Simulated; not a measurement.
**Energy, volume and coordination in B₂SbP₃**

All numbers below come from an electronic-structure code, DFT PBE, scalar-relativistic, plane waves, PAW. Settings: cutoff 420 eV, Γ-centred meshes spaced at most about 0.3 Å⁻¹, and about 0.25 Å⁻¹ or finer for metals (2π included), Gaussian smearing. No spin polarisation.

Temperature and zero-point effects are left out. Rows are sorted by volume; energies count from the lowest form computed. Coordination counts P atoms around B and Sb (those within 1.25 times the shortest such distance or 1.15 times the sum of covalent radii, 1.27 where that leaves under three; a plus sign parts nearer from farther groups; the shortest distance is added where it exceeds 1.18 times the sum of covalent radii). The table shows 5 of 7 forms computed.

```tsv
row	form	source	atoms	coordination	V (Å³/atom)	gap on mesh (eV)	ΔE (meV/atom)
1	P6/mmm	invented	6	B 6, Sb 12 from 3.2 Å	13.5	0	403
2	P-3m1	invented	6	B 3+3, Sb 6 from 3.2 Å	14.5	0	0
3	P4/mmm	invented	6	B 4, Sb 6	15.2	0	?
4	P4/mmm	invented	6	B 2, Sb 4	17.4	0	738
5	R-3m	invented	6	B 3, Sb 6 from 3.1 Å	17.6	0	711
```

The cell of row 3:

```
B Sb P
1.0
     4.09126    0.00000    0.00000
     0.00000    4.09126    0.00000
     0.00000    0.00000    5.44646
B Sb P
2 1 3
Direct
  0.00000 0.50000 0.00000
  0.50000 0.00000 0.00000
  0.00000 0.00000 0.50000
  0.50000 0.50000 0.00000
  0.00000 0.00000 0.00000
  0.50000 0.50000 0.50000
```

Question: Estimate the missing energy, and say where the row ranks.

Answer: 255 meV/atom, which puts it above row 2 and below row 1. Counting P atoms around B and Sb, row 3 has B 4, Sb 6 and the lowest form (row 2) has B 3+3, Sb 6 from 3.2 Å.

An observed structure of this formula, if there is one, may be missing.

These runs have no spin–orbit coupling, which can matter for Sb. Even the lowest of the cells shown lies +0.41 eV/atom against the elements. Cells relaxed within their symmetry can be saddle points. Some structure types and database cells were kept out of the candidates from the start, so a known form may be missing.

Row 3 pays for its geometry around boron. The four P neighbours lie in a square plane, not at the corners of the tetrahedron that sp³ bonding favours in BP, so the count of four overstates how well boron is bonded. Its Sb–P contacts are shorter than those in row 2 but still stretched beyond a normal single bond, and they evidently don't make up the difference. This suggests that the lowest form owes its place to bonds among the lighter atoms, not to Sb–P bonding.

Density alone doesn't set the order: the most compact cell lies well above row 2, and row 5 is lower than row 4 despite its larger volume. With B and Sb both trivalent, the formula is charge-balanced and could allow a semiconductor. The zero gaps therefore probably reflect arrangements that fail to localise the electrons in bonds and lone pairs, though PBE may also close a small gap. Because BP is a strongly bound compound, decomposition into BP, Sb and P should be even more favourable than decomposition into the elements.
